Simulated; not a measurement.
**BaO (CsCl-type structure)**

The computed numbers are results of PBEsol, scalar-relativistic (no spin polarisation) in a plane-wave PAW code at 420 eV, 10×10×10 k-mesh, Gaussian smearing of 0.05 eV. The datasets are the program's generated set soft_2.

```
CELL_PARAMETERS angstrom
3.27564 0.00000 0.00000
0.00000 3.27564 0.00000
0.00000 0.00000 3.27564
ATOMIC_POSITIONS crystal
Ba 0.00000 0.00000 0.00000
O 0.50000 0.50000 0.50000
```

This is a trial structure: the heavier alkaline earths' oxides and chalcogenides take the rock-salt structure.

The cell is relaxed to zero pressure at this level.

Elastic constants come from the stress of slightly strained cells with relaxed atoms, in GPa, Voigt order xx, yy, zz, yz, xz, xy in the Cartesian frame of the vectors above.

Task: Give the elastic tensor.

Result: 
```
247.8   8.5   8.5   0.0   0.0   0.0
  8.5 247.8   8.5   0.0   0.0   0.0
  8.5   8.5 247.8   0.0   0.0   0.0
  0.0   0.0   0.0   0.9   0.0   0.0
  0.0   0.0   0.0   0.0   0.9   0.0
  0.0   0.0   0.0   0.0   0.0   0.9
```

Task: Is the crystal mechanically stable, and what are its polycrystalline moduli?

Result: Barely stable, as one strain costs little beside K, so the averaged shear moduli are uncertain: the smallest eigenvalue of the tensor is 0.9 GPa. Hill averages: K = 88 GPa, G = 25 GPa, E = 68 GPa, ν = 0.37.

The equation of state, an independent route, gives B0 = 88 GPa, against 88 GPa here.

 Scalar-relativistic only: spin–orbit splittings of the heavy atoms' levels are missing.

Wall-clock times with 2 atoms in the input, where recorded: PBEsol single point (5 runs), 0.92 to 2.9 s each; PBEsol elastic-constant run, 8.3 s. They ran on 4 threads (processor not recorded). This isn't a like-for-like benchmark. The program was a development build.
